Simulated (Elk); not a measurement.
**A metal with nuclear charge 45.46 (Rh–Pd)**

In a virtual crystal each site holds one averaged atom with a fractional nuclear charge, a model of a random alloy or of doping without local disorder.

Elk 11.2.3 (with local patches), all-electron APW+lo, PBE, scalar-relativistic bands, R·Kmax = 7.5, lmax = 8, energies extrapolated to zero smearing, Fermi–Dirac smearing of 0.082 eV, spheres of 2.30 bohr, meshes bcc 18×18×18, fcc 18×18×18, hcp 17×17×9; all structures at 12.90 Å³/atom, hcp at c/a = 1.62. For eight real non-magnetic metals such differences agreed with a second LAPW code within 2 meV/atom on the same meshes, but the meshes themselves leave up to 10 meV/atom. N(EF) comes from the interpolated density of states. The volume was set, not relaxed.

Task: Which structure is lowest at this volume?

Result: fcc, 67 meV/atom below hcp:

| structure | E − E(bcc, no spin) (meV/atom) | N(EF), interpolated DOS (states/eV/atom) |
| --- | --- | --- |
| bcc | 0.0 | 1.47 |
| fcc | -220.7 | 1.70 |
| hcp | -153.5 | 2.00 |

Timing: 3 timed runs behind this took 13 to 35 s of wall time each, on one thread of Intel Xeon 6975P-C (Granite Rapids). Launch command: `OMP_NUM_THREADS=1 elk`. The hosts were shared with other jobs.
